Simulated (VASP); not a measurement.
## A VASP 6.6.1 single-point calculation on GaP

INCAR

```
SIGMA = 0.02
IBRION = -1
NSW = 0
EDIFF = 1E-7
ENCUT = 520
ISIF = 2
LWAVE = .FALSE.
LREAL = .FALSE.
LCHARG = .FALSE.
NBANDS = 16
NELECT = 18.5
PREC = Accurate
GGA = PE
NELM = 82
LASPH = .TRUE.
ISMEAR = -1
```

KPOINTS

```
KPOINTS created by Atomic Simulation Environment
0
Gamma
8 8 8
0 0 0
```

POSCAR

```
Ga P
 1.0000000000000000
    -0.0272539929000000    2.6981453016999999    2.6981453016999999
     2.6981453016999999   -0.0272539929000000    2.6981453016999999
     2.6981453016999999    2.6981453016999999   -0.0272539929000000
 Ga  P
   1   1
Cartesian
 -0.0038521685336809 -0.0038521685336809 -0.0038521685336809
  1.3461113211586810  1.3461113211586810  1.3461113211586806
```

The recommended PBE PAW datasets give the neutral cell 18 valence electrons.

Command

```
mpirun -np 1 vasp_std
```

Predict the outcome of this run.

It converged. Results: pressure 24.2 GPa; largest force 0.08 eV/Å.

OSZICAR

```
N       E                     dE             d eps       ncg     rms          rms(c)
DAV:   1     0.893573093001E+02    0.89357E+02   -0.91548E+03  2152   0.165E+03
DAV:   2     0.663957843328E+00   -0.88693E+02   -0.85170E+02  2376   0.327E+02
DAV:   3    -0.592553402929E+01   -0.65895E+01   -0.65606E+01  2632   0.682E+01
DAV:   4    -0.602995416379E+01   -0.10442E+00   -0.10440E+00  2552   0.923E+00
DAV:   5    -0.603199102829E+01   -0.20369E-02   -0.20368E-02  2696   0.117E+00    0.487E+00
DAV:   6    -0.573721462476E+01    0.29478E+00   -0.53384E-01  2936   0.841E+00    0.318E+00
DAV:   7    -0.571207978827E+01    0.25135E-01   -0.11627E-01  2944   0.244E+00    0.124E+00
DAV:   8    -0.570935136294E+01    0.27284E-02   -0.99536E-03  2360   0.127E+00    0.224E-01
DAV:   9    -0.570941002443E+01   -0.58661E-04   -0.86926E-04  3216   0.401E-01    0.813E-02
DAV:  10    -0.570944074413E+01   -0.30720E-04   -0.10277E-04  2640   0.175E-01    0.270E-02
DAV:  11    -0.570945690197E+01   -0.16158E-04   -0.40192E-05  2576   0.879E-02    0.150E-02
DAV:  12    -0.570945684968E+01    0.52285E-07   -0.24219E-06  2416   0.115E-02    0.277E-03
DAV:  13    -0.570945691231E+01   -0.62629E-07   -0.31573E-07  2696   0.486E-03
   1 F= -.57094569E+01 E0= -.57088807E+01  d E =-.115246E-02
```

The cell is charged and sits in a uniform background.

On sound settings PBE gives a gap of 1.49 eV on its mesh and a pressure of 3.8 GPa for the intended cell.

The VASP run behind this (2 atoms in its input) needed 38 s (wall time) on one MPI rank of Intel Xeon Platinum 8488C. The host was shared with other jobs, which can slow a run.
